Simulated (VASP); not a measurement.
# CoSi2 in VASP: work function with PBE+D3(BJ)

Aim: the work function of CoSi2 with PBE+D3(BJ).

Everything below comes from runs of VASP 6.6.1. Logs are shortened: lines on timing, memory, paths and dates and some standing lists are left out, and cuts for length are marked.

### Step 1. Starting point

The cell holds a slab with vacuum, 6 atoms: a = 3.832 Å, b = 3.832 Å, c = 30.340 Å, α = 90.00°, β = 90.00°, γ = 120.00°.

The cell was built by a generator and needn't be a form met in nature.

### Step 2. Work function, PBE+D3(BJ)

INCAR

```
SYSTEM = CoSi2
ALGO     = Fast           ! electronic algorithm
DIPOL    = 0.5 0.5 0.500
EDIFF    = 1E-7           ! SCF threshold, eV
ENCUT    = 520            ! plane-wave cutoff, eV
GGA      = PE             ! functional
IDIPOL   = 3            
ISIF     = 2              ! what is computed and relaxed
ISMEAR   = 1              ! smearing method
IVDW     = 12             ! dispersion correction
LASPH    = .True.         ! aspherical terms in the spheres
LCHARG   = .True.         ! write CHGCAR
LDIPOL   = .True.       
LELF     = .True.         ! ELF
LREAL    = .False.        ! projectors in reciprocal space
LVACPOTAV= .True.       
LVHAR    = .True.       
LWAVE    = .False.        ! write WAVECAR
NELM     = 100            ! most SCF steps
PREC     = Accurate       ! precision mode
SIGMA    = 0.1            ! smearing width, eV
```

KPOINTS

```
k-points
0
Gamma
  10 10 1
  0 0 0
```

POSCAR

```
CoSi2                                   
1.0
    3.8324339100      0.0000000000      0.0000000000
   -1.9162169100      3.3189851700      0.0000000000
    0.0000000000      0.0000000000     30.3404233700
  Si              Co            
     4     2
Direct
     0.6666669999999968    0.3333330000000032    0.4287539409272036
     0.0000000000000000    0.0000000000000000    0.4750789864543049
     0.3333340000000007    0.6666659999999993    0.5249210135456951
     0.6666669999999968    0.3333330000000032    0.5712460590727964
     0.3333340000000007    0.6666659999999993    0.4496767998892162
     0.0000000000000000    0.0000000000000000    0.5503232001107837
```

Potentials or basis: VASP PAW PBE potentials, release 64 (Si, Co).

Launch:

```bash
> cat potpaw_PBE.64/Si/POTCAR potpaw_PBE.64/Co/POTCAR > POTCAR
> mpirun -np 1 vasp_std > vasp.out
```

OUTCAR:

```text
SYSTEM = CoSi2
   EDIFF = 1E-7
   ENCUT = 520
   GGA = PE
   ISIF = 2
   ISMEAR = 1
   IVDW = 12
   LASPH = .True.
   LREAL = .False.
   NELM = 100
   PREC = Accurate
 IVDW          = 12

 ion  position               nearest neighbor table
   1  0.667  0.333  0.429-   5 2.30   5 2.30   5 2.30   2 2.62   2 2.62   2 2.62
   2  0.000  0.000  0.475-   6 2.28   5 2.34   5 2.34   5 2.34   1 2.62   1 2.62   1 2.62   3 2.68
                             3 2.68   3 2.68
   3  0.333  0.667  0.525-   5 2.28   6 2.34   6 2.34   6 2.34   4 2.62   4 2.62   4 2.62   2 2.68
                             2 2.68   2 2.68
   4  0.667  0.333  0.571-   6 2.30   6 2.30   6 2.30   3 2.62   3 2.62   3 2.62
   5  0.333  0.667  0.450-   3 2.28   1 2.30   1 2.30   1 2.30   2 2.34   2 2.34   2 2.34
   6  0.000  0.000  0.550-   2 2.28   4 2.30   4 2.30   4 2.30   3 2.34   3 2.34   3 2.34

  LATTYP: Found a hexagonal cell.
 ALAT       =     3.8324339100
 C/A-ratio  =     7.9167505774

  Lattice vectors:

 A1 = (   3.8324339100,   0.0000000000,   0.0000000000)
 A2 = (  -1.9162169100,   3.3189851700,   0.0000000000)
 A3 = (   0.0000000000,   0.0000000000,  30.3404233700)

Analysis of symmetry for initial positions (statically):
=====================================================================
 Subroutine PRICEL returns:
 Original cell was already a primitive cell.

 Routine SETGRP: Setting up the symmetry group for a
 hexagonal supercell.

 Subroutine GETGRP returns: Found 12 space group operations
 (whereof  6 operations were pure point group operations)
 out of a pool of 24 trial point group operations.

The static configuration has the point symmetry C_3v.
 The point group associated with its full space group is D_3d.

Analysis of symmetry for dynamics (positions and initial velocities):
=====================================================================
 Subroutine PRICEL returns:
 Original cell was already a primitive cell.

 Routine SETGRP: Setting up the symmetry group for a
 hexagonal supercell.

 Subroutine GETGRP returns: Found 12 space group operations
 (whereof  6 operations were pure point group operations)
 out of a pool of 24 trial point group operations.

The dynamic configuration has the point symmetry C_3v.
 The point group associated with its full space group is D_3d.

 Subroutine INISYM returns: Found 12 space group operations
 (whereof  6 operations are pure point group operations),
 and found     1 'primitive' translations

----------------------------------------------------------------------------------------

                                     Primitive cell

  volume of cell :     385.9239

  direct lattice vectors                    reciprocal lattice vectors
     3.832433910  0.000000000  0.000000000     0.260930788  0.150648455  0.000000000
    -1.916216910  3.318985170  0.000000000     0.000000000  0.301296917  0.000000000
     0.000000000  0.000000000 30.340423370     0.000000000  0.000000000  0.032959329

  length of vectors
     3.832433910  3.832433927 30.340423370     0.301296919  0.301296917  0.032959329

  position of ions in fractional coordinates (direct lattice)
     0.666667000  0.333333000  0.428753941
     0.000000000  0.000000000  0.475078986
     0.333334000  0.666666000  0.524921014
     0.666667000  0.333333000  0.571246059
     0.333334000  0.666666000  0.449676800
     0.000000000  0.000000000  0.550323200

  ion indices of the primitive-cell ions
   primitive index   ion index
                 1           1
                 2           2
                 3           3
                 4           4
                 5           5
                 6           6

----------------------------------------------------------------------------------------

 KPOINTS: k-points

Automatic generation of k-mesh.
 Grid dimensions read from file:
 generate k-points for:   10   10    1

 Generating k-lattice:

  Cartesian coordinates                     Fractional coordinates (reciprocal lattice)
     0.026093079  0.015064846  0.000000000     0.100000000  0.000000000  0.000000000
     0.000000000  0.030129692  0.000000000     0.000000000  0.100000000  0.000000000
     0.000000000  0.000000000  0.032959329     0.000000000  0.000000000  1.000000000

  Length of vectors
     0.030129692  0.030129692  0.032959329

  Shift w.r.t. Gamma in fractional coordinates (k-lattice)
     0.000000000  0.000000000  0.000000000

 Subroutine IBZKPT returns following result:
 ===========================================

 Found     14 irreducible k-points:

 Following reciprocal coordinates:
            Coordinates               Weight
  0.000000  0.000000  0.000000      1.000000
  0.100000  0.000000  0.000000      6.000000
  0.200000  0.000000  0.000000      6.000000
  0.300000  0.000000  0.000000      6.000000
  0.400000  0.000000  0.000000      6.000000
  0.500000 -0.000000  0.000000      3.000000
  0.100000  0.100000  0.000000      6.000000
  0.200000  0.100000  0.000000     12.000000
  0.300000  0.100000  0.000000     12.000000
  0.400000  0.100000  0.000000     12.000000
  0.200000  0.200000  0.000000      6.000000
  0.300000  0.200000  0.000000     12.000000
  0.400000  0.200000  0.000000      6.000000
  0.300000  0.300000  0.000000      6.000000
   k-points           NKPTS =     14   k-points in BZ     NKDIM =     14   number of bands    NBANDS=     21
   number of dos      NEDOS =    301   number of ions     NIONS =      6
   total plane-waves  NPLWV = 216000
   dimension x,y,z NGX =    30 NGY =   30 NGZ =  240
   dimension x,y,z NGXF=    60 NGYF=   60 NGZF=  480
   ions per type =               4   2
   NGX,Y,Z   is equivalent  to a cutoff of  13.01, 13.01, 13.15 a.u.
   NGXF,Y,Z  is equivalent  to a cutoff of  26.03, 26.03, 26.30 a.u.
 SYSTEM =  CoSi2
   PREC   = accura    normal or accurate (medium, high low for compatibility)
   ISTART =      0    job   : 0-new  1-cont  2-samecut
   ICHARG =      2    charge: 1-file 2-atom 10-const
   ISPIN  =      1    spin polarized calculation?
   LNONCOLLINEAR =      F non collinear calculations
   LSORBIT =      F    spin-orbit coupling
   LASPH  =      T    aspherical Exc in radial PAW
   ENCUT  =  520.0 eV  38.22 Ry    6.18 a.u.   7.13  7.13 56.41*2*pi/ulx,y,z
   NELM   =    100;   NELMIN=  2; NELMDL= -5     # of ELM steps
   EDIFF  = 0.1E-06   stopping-criterion for ELM
   LREAL  =      F    real-space projection
   EDIFFG = 0.1E-05   stopping-criterion for IOM
   NSW    =      0    number of steps for IOM
   IBRION =     -1    ionic relax: 0-MD 1-quasi-New 2-CG
   NFREE  =      0    steps in history (QN), initial steepest desc. (CG)
   ISIF   =      2    stress and relaxation
   ISYM   =      2    0-nonsym 1-usesym 2-fastsym
   POTIM  = 0.5000    time-step for ionic-motion
   TEBEG  =    0.0;   TEEND  =   0.0 temperature during run
   PSTRESS=    0.0 pullay stress
   NELECT =      34.0000    total number of electrons
   NUPDOWN=      -1.0000    fix difference up-down
   EMIN   =  10.00;   EMAX   =-10.00  energy-range for DOS
   EFERMI =   0.00;   METHOD = LEGACY
   ISMEAR =     1;   SIGMA  =   0.10  broadening in eV -4-tet -1-fermi 0-gaus
   EFERMI_NEDOS =   21; number of points for ismear=-14 and -15
   IALGO  =     68    algorithm
   IMIX   =      4    mixing-type and parameters
     AMIX     =   0.40;   BMIX     =  1.00
     AMIX_MAG =   1.60;   BMIX_MAG =  1.00
  volume/ion in A,a.u.               =      64.32       434.06
  Fermi-wavevector in a.u.,A,eV,Ry     =   0.728451  1.376574  7.219816  0.530641
  Thomas-Fermi vector in A             =   1.819928
   LORBIT       =      0    0 simple, 1 ext, 2 COOP (PROOUT), +10 PAW based schemes
   GGA     = PE    functional components
   LHFCALC =     F    Hartree Fock is set to
   AEXX    =    0.0000 exact exchange contribution
   IVDW    =    12    specifies the selected vdW correction
   LEPSILON=     F    determine dielectric tensor
   LRPA    =     F    only Hartree local field effects (RPA)
 non-spin polarized calculation
 RMM-DIIS sequential band-by-band and
 Methfessel and Paxton  Order N= 1 SIGMA  =   0.10
  energy-cutoff  :      520.00
  volume of cell :      385.92
 maximum number of plane-waves:     10461
 NGX is ok and might be reduce to    30
   NGX = 15   NGY = 15   NGZ =113

 number of electron      33.9999995 magnetization

 dipolmoment           0.000000      0.000000     -0.000000 electrons x Angstroem

 Free energy of the ion-electron system (eV)
  ---------------------------------------------------
  ext. energy  EPLUGINS =         0.00000000
  ---------------------------------------------------
  free energy    TOTEN  =       -36.36593521 eV

  energy without entropy =      -36.36185673  energy(sigma->0) =      -36.36457572

 E-fermi :  -2.1041     XC(G=0):  -2.9600

 val. band max:       -2.1135636434   @ k =   0.1000   0.1000   0.0000
 cond. band min:      -2.0824516138   @ k =   0.3000   0.2000   0.0000
 fundamental gap:      0.0311120296
 Fermi energy:        -2.1040737612

 k-point     1 :       0.0000    0.0000    0.0000
  band No.  band energies     occupation
      1     -14.5342      2.00000
      2     -12.4858      2.00000
      3      -8.9024      2.00000
      4      -5.8999      2.00000
      5      -5.8999      2.00000
      6      -5.6634      2.00000
[... 13 lines left out ...]
     20       0.4982      0.00000
     21       0.4983      0.00000

 k-point     2 :       0.1000    0.0000    0.0000
  band No.  band energies     occupation
      1     -14.4037      2.00000
      2     -12.3566      2.00000
      3      -8.8430      2.00000
      4      -6.4032      2.00000
      5      -5.9103      2.00000
      6      -5.8461      2.00000
[... 13 lines left out ...]
     20       0.3168      0.00000
     21       0.6270      0.00000

 k-point     3 :       0.2000    0.0000    0.0000
  band No.  band energies     occupation
      1     -14.0156      2.00000
      2     -11.9757      2.00000
      3      -8.7271      2.00000
      4      -7.3044      2.00000
      5      -6.3225      2.00000
      6      -5.9042      2.00000
[... 13 lines left out ...]
     20       0.1951      0.00000
     21       1.0086      0.00000
[... 217 lines left out ...]
 k-point    13 :       0.4000    0.2000    0.0000
  band No.  band energies     occupation
      1     -11.3179      2.00000
      2     -10.9440      2.00000
      3      -9.5932      2.00000
      4      -9.3826      2.00000
      5      -7.5528      2.00000
      6      -6.3104      2.00000
[... 13 lines left out ...]
     20      -0.7440     -0.00000
     21       1.0264      0.00000

 k-point    14 :       0.3000    0.3000    0.0000
  band No.  band energies     occupation
      1     -11.2744      2.00000
      2     -10.3970      2.00000
      3      -9.9785      2.00000
      4      -9.4735      2.00000
      5      -7.3631      2.00000
      6      -6.8006      2.00000
[... 13 lines left out ...]
     20      -0.8101     -0.00000
     21       1.6661      0.00000

------------------------ aborting loop because EDIFF is reached ----------------------------------------

 vacuum level on the upper side and lower side of the slab       (xc-potential included)        -0.113        -0.113

 Edisp (eV)   -1.73596

 E8    (eV) :    -0.7702

  FORCE on cell =-STRESS in cart. coord.  units (eV):
  Direction    XX          YY          ZZ          XY          YZ          ZX
  --------------------------------------------------------------------------------------
  -------------------------------------------------------------------------------------
  Total      -4.44522    -4.44522     0.01508    -0.00000    -0.00000    -0.00000
  in kB     -18.45449   -18.45449     0.06260    -0.00000    -0.00000    -0.00000
  external pressure =      -12.28 kB  Pullay stress =        0.00 kB

 VOLUME and BASIS-vectors are now :
 -----------------------------------------------------------------------------
  energy-cutoff  :      520.00
  volume of cell :      385.92
      direct lattice vectors                 reciprocal lattice vectors
     3.832433910  0.000000000  0.000000000     0.260930788  0.150648455  0.000000000
    -1.916216910  3.318985170  0.000000000     0.000000000  0.301296917  0.000000000
     0.000000000  0.000000000 30.340423370     0.000000000  0.000000000  0.032959329

 POSITION                                       TOTAL-FORCE (eV/Angst)
 -----------------------------------------------------------------------------------
      1.91622      1.10633     13.00858         0.000000     -0.000000      0.007459
      0.00000      0.00000     14.41410         0.000000     -0.000000     -0.017266
      0.00000      2.21265     15.92633         0.000000      0.000000      0.017266
      1.91622      1.10633     17.33185        -0.000000      0.000000     -0.007459
      0.00000      2.21265     13.64338        -0.000000     -0.000000     -0.010736
      0.00000      0.00000     16.69704         0.000000      0.000000      0.010736
 -----------------------------------------------------------------------------------
    total drift:                               -0.000066      0.000038      0.000482

  FREE ENERGIE OF THE ION-ELECTRON SYSTEM (eV)
  ---------------------------------------------------
  free  energy   TOTEN  =       -38.1018995561 eV

  energy  without entropy=      -38.0978210701  energy(sigma->0) =      -38.10054006

 vacuum level on the upper side and lower side of the slab         3.028         3.028
```

It took 6.5 min on 1 thread of Intel Xeon Platinum 8259CL at 2.50GHz (Skylake/Cascade Lake), shared host; peak memory 0.55 GiB.

What came out:

```yaml
Free_energy: -38.1019 eV
Largest_force: 0.017 eV/Å
Band_gap_on_the_k_mesh: none (metal or under the smearing width)
Dispersion_energy_per_atom: -0.289 eV
Work_function_of_the_upper_face: 5.13 eV
Work_function_of_the_lower_face: 5.13 eV
```

Forces in eV/Å, atoms in the order of the input:
```
Si   0.000  0.000  0.007
Si   0.000  0.000 -0.017
Si   0.000  0.000  0.017
Si   0.000  0.000 -0.007
Co   0.000  0.000 -0.011
Co   0.000  0.000  0.011
```

Spin polarisation is off, so any magnetic state and its effect on volume and gap are missing.
